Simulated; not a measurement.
# Ta₃S: from a trial structure to a relaxed crystal

Computed with an electronic-structure code, DFT PBE, scalar-relativistic, plane waves, PAW. Cutoff 420 eV, Γ-centred k mesh, Gaussian smearing, no spin polarisation in the final step.

Ta₃S was placed on the anti-AlF3 structure type (R-3c, No. 167), with S in place of Al, Ta in place of F, at a guessed volume.

```xyz
8
Lattice="2.9873 1.7247 5.0273 -2.9873 1.7247 5.0273 0.0000 -3.4494 5.0273" Properties=species:S:1:pos:R:3 pbc="T T T"
Ta   -0.4332   -1.7247    6.2841
Ta    1.7102    0.4872    6.2841
Ta   -1.2771    1.2375    6.2841
Ta    0.4332    1.7247    8.7978
Ta   -1.7102   -0.4872    8.7978
Ta    1.2771   -1.2375    8.7978
S     0.0000    0.0000    7.5409
S     0.0000    0.0000    0.0000
```

Cell and atoms relax at zero pressure; the relaxation can't lower the symmetry of the start. After a coarse first stage the cell is made exact in the group found at 0.06 Å.

The zero of energy is the elements' standard structures at the same level; no fitted shifts are applied.

**Question.** Describe the relaxed structure.

**Answer.** It keeps R-3c (No. 167), but not the shape of the type it started on. Conventional cell: a = 5.710 Å, c = 15.174 Å. Ta has 2 S at 2.40 Å; S is coordinated by 6 Ta at 2.40 Å.

```xyz
8
Lattice="2.8549 1.6483 5.0579 -2.8549 1.6483 5.0579 0.0000 -3.2966 5.0579" Properties=species:S:1:pos:R:3 pbc="T T T"
Ta   -1.2067   -1.6483    6.3223
Ta    2.0308   -0.2209    6.3223
Ta   -0.8241    1.8692    6.3223
Ta    1.2067    1.6483    8.8513
Ta   -2.0308    0.2209    8.8513
Ta    0.8241   -1.8692    8.8513
S     0.0000    0.0000    7.5868
S     0.0000    0.0000    0.0000
```

**Question.** What are its volume, energy, density and gap?

**Answer.** The volume per atom is 17.85 Å³, the density is 13.37 g/cm³ and the energy over the elements is -0.11 eV/atom. The gap on the 12×12×12 mesh is 0 eV (a metal).

The final run used a 12×12×12 mesh on its 8-atom cell and 0.10 eV smearing. The k mesh leaves about 4 meV/atom of noise in metals. Spin–orbit coupling is left out. A structure relaxed within its symmetry needn't be a true minimum. The steps took about 5 core-minutes in all.